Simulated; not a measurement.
**Notes on LaSi$_{2}$Ru$_{2}$**

```xyz
5
Lattice="0.0000 4.2798 0.0000 4.2798 0.0000 0.0000 2.1399 2.1399 -4.9289" Properties=species:S:1:pos:R:3 pbc="T T T"
Ru    2.1399    4.2798   -2.4644
Ru    4.2798    2.1399   -2.4644
La    0.0000    0.0000    0.0000
Si    2.1399    2.1399   -1.2717
Si    4.2798    4.2798   -3.6572
```

The numbers come from plane-wave PAW DFT: PBE, no spin polarisation, 420 eV, 9×9×9 Γ-centred k points, fermi-dirac occupations (width 0.1 eV). Nothing was relaxed.

**Charges.** Bader charges in e: La +1.50, Si +0.02, Ru -0.77. In the mean La gives up most and Ru takes most.
**Stress.** The pressure is -3.7 GPa (compression positive), so with the atoms held at these fractions the cell would first shrink; the forces are large, so a full relaxation may end otherwise. The principal stresses -4.7, -4.7, -1.7 GPa differ, so its shape would change too.
**Formation energy.** -0.84 eV an atom against the elements' usual phases (free molecules for gases, crystals otherwise, with no correction for O₂ or N₂), so it is bound against them; other compounds may still compete. Relaxing would lower it.
**At the Fermi level.** It is a metal, with about 3.1 states/eV a cell as the mean within 0.25 eV of the Fermi level, mostly Ru d (45 %), La d (22 %) and Si p (19 %).

Origin: a known structure type with other elements, at an estimated volume, so it need not be a known compound. Caveats: f levels without a U or exact exchange are poorly placed.

Cost: the run behind this (5 atoms in its input) took 57 s (wall time) on one thread (processor not recorded). The program was a development build.
